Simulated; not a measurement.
Elements on the sites of an ideal hcp lattice, at a guessed lattice constant:

```
CELL_PARAMETERS angstrom
4.14635 2.39389 0.00000
0.00000 4.78779 4.42277
4.14635 -2.39389 4.42277
ATOMIC_POSITIONS crystal
Ru 0.04167 0.29167 0.95833
Ru 0.04167 0.95833 0.29167
Ru 0.54167 0.45833 0.79167
Ru 0.54167 0.12500 0.12500
Ir 0.54167 0.79167 0.45833
Ir 0.95833 0.04167 0.70833
Ir 0.45833 0.87500 0.87500
Ir 0.45833 0.20833 0.54167
Pt 0.04167 0.62500 0.62500
Pt 0.95833 0.37500 0.37500
Pt 0.95833 0.70833 0.04167
Pt 0.45833 0.54167 0.20833
```

Cell and atoms were relaxed without symmetry on coarser meshes and computed once more. The calculation used DFT PBE, scalar-relativistic, plane waves, PAW.

Cutoff 420 eV; k points 8×6×6 on the computed 12-atom cell (Γ-centred); Gaussian smearing, width 0.10 eV; no spin polarisation.

The relaxation ran on 3×2×2 (shifted) and then 5×4×4 k points with a smearing of 0.1 eV, from sites shaken by 0.02 Å.

What does the relaxation give?

A volume of 14.66 Å³/atom and no gap on the mesh. It lies 0.07 eV/atom above the elements' standard states (static lattices, no corrections for gases). The atoms leave their sites by 0.04 Å (root mean square) and 0.07 Å at most, and the cell stretches by up to 0.8 % at fixed volume.

```xyz
12
Lattice="4.1331 2.3875 0.0127 0.0041 4.7913 4.4734 4.1383 -2.3729 4.4525" Properties=species:S:1:pos:R:3 pbc="T T T"
Ru    4.1352   -0.7860    5.5019
Ru    1.3582    4.0283    5.6041
Ru    5.5136    1.5785    5.5582
Ru    2.7345    1.6029    1.1037
Ir    4.1088    4.0201    5.6537
Ir    6.8779    0.8190    3.4000
Ir    5.4887    3.2391    7.8544
Ir    4.1432    0.7878    3.3349
Pt    2.7512    1.6073    5.5935
Pt    5.5079    3.1746    3.3314
Pt    4.1332    5.6105    3.3944
Pt    2.7524    3.2194    3.3208
```

The final mesh leaves forces up to 0.06 eV/Å and stresses up to 0.6 GPa: the relaxation ran on a coarser mesh, so the cell's shape, its bonds and its energy belong partly to that mesh.

Spin-orbit coupling is left out, which matters for the bands of heavy elements.

Cost: 2 runs of about 10 core-minutes in all (earlier runs that led there not counted), on Arm Neoverse V2 (shared hosts).